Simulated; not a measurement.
The cell is an ordered 4-atom cell of Sr₂TeS on the rocksalt lattice (R-3m); cell and atoms were relaxed with r2SCAN. Space group R-3m (No. 166), trigonal; conventional cell a = 4.493 Å, c = 22.203 Å, 32.35 Å³ an atom. S is surrounded by 6 Sr at 3.09 Å; Te is surrounded by 6 Sr at 3.29 Å; Sr is surrounded by 3 S at 3.09 Å and 3 Te at 3.29 Å.

```
S Te Sr
1.0
     2.24653    1.29703    7.40094
    -2.24653    1.29703    7.40094
     0.00000   -2.59407    7.40094
S Te Sr
1 1 2
Cartesian
  2.2465 1.2970 7.4009
  0.0000 0.0000 11.1014
  0.0000 0.0000 5.7235
  0.0000 0.0000 16.4793
```

3 runs of the program on this cell differ in the functional (and in the settings that go with it). Levels are in eV from each run's valence top; v1 is the last filled band, c1 the first empty one.

Run A, mean stress -0.2 GPa (compression positive):
```tsv
point	v2	v1	c1	c2
Γ	0.00	0.00	3.34	4.35
T	-0.26	-0.26	4.16	4.22
H₂	-1.60	-1.33	4.10	4.55
```

Run B, mean stress +0.2 GPa (compression positive):
```tsv
point	v2	v1	c1	c2
Γ	0.00	0.00	2.54	3.42
T	-0.27	-0.27	3.31	3.38
H₂	-1.43	-1.24	3.25	3.68
```

Run C, mean stress -0.2 GPa (compression positive):
```tsv
point	v2	v1	c1	c2
Γ	0.00	0.00	4.00	5.05
T	-0.27	-0.27	4.84	4.90
H₂	-1.64	-1.36	4.80	5.25
```

Question: Match the runs to PBE, HSE06, PBE0.

Answer: A is HSE06, B is PBE, C is PBE0. In order of the gap: PBE 1.70, HSE06 2.45, PBE0 3.13 eV.

Simulation only: spin-unpolarised, and no claim that this is the phase found in nature.

Spin-orbit coupling is left out, which matters wherever the heavy atoms make up the band edges.

The stress of a hybrid is loosely converged in these runs.

Wall time of the runs with 4 atoms in the input: PBE band structure, 6 s; PBE relaxation, 15 s; r2SCAN relaxation, 28 s; PBE0 single point, 2 min; HSE06 single point, 2.1 min. They ran on 2 threads of Arm Neoverse V2. Launch command: `dft run input.yaml --threads 2 --pin off --max-ram 2211MiB --backend cpu --events-out ev --progress --plain --runs-dir out`. This isn't a like-for-like benchmark. The hosts were shared, so the times are rough. The program was a development build.
